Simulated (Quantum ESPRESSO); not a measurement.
Runs of Quantum ESPRESSO 7.5 on TaSe2. The structure is cubic, space group Fm-3m (No. 225). The conventional cell has a = 6.375 Å, b = 6.375 Å, c = 6.375 Å, α = 90.00°, β = 90.00°, γ = 90.00°. Around Ta (site symmetry m-3m) lie 8 Se at 2.76 Å. Around Se (site symmetry -43m) lie 4 Ta at 2.76 Å. Measurements of this composition are mostly on another form, of space group No. 194.

```csv
level,form of the LDA correlation,gap on the mesh (eV),pressure (GPa),moment (μB)
PBE+U,-,none,2.8,1.67
PW91+U,-,none,2.8,1.67
RPBE+U,-,none,5.4,1.67
PBEsol+U,-,none,-1.5,1.67
LDA+U,PZ81,none,(a),1.67
revPBE+U,-,none,4.7,1.67
```

Alike in all rows: task single point; potentials or basis PseudoDojo 0.4.1 SR PBE standard; spin collinear, ferromagnetic start; Ta d U = 3 eV; cell as given; k mesh 5 × 5 × 5; cutoff (eV) 1170; smearing gaussian 0.05 eV.

Fill in the values left out.

(a) -4.6.

Caveats: the potentials were made for another functional, which shifts forces and pressure (some runs).

A k mesh can miss the band edges, and the runs leave out spin-orbit coupling on Se, Ta.

A gap of «none» marks a metal or a gap under the smearing width.

Wall-clock times with 3 atoms in the input: LDA+U single point, 59 s; RPBE+U single point, 61 s; revPBE+U single point, 67 s; PBEsol+U single point, 69 s; PBE+U single point, 89 s; PW91+U single point, 98 s. They ran on 2 MPI ranks of Arm Neoverse V1. This isn't a like-for-like benchmark. The hosts were shared with other jobs, which can slow a run.
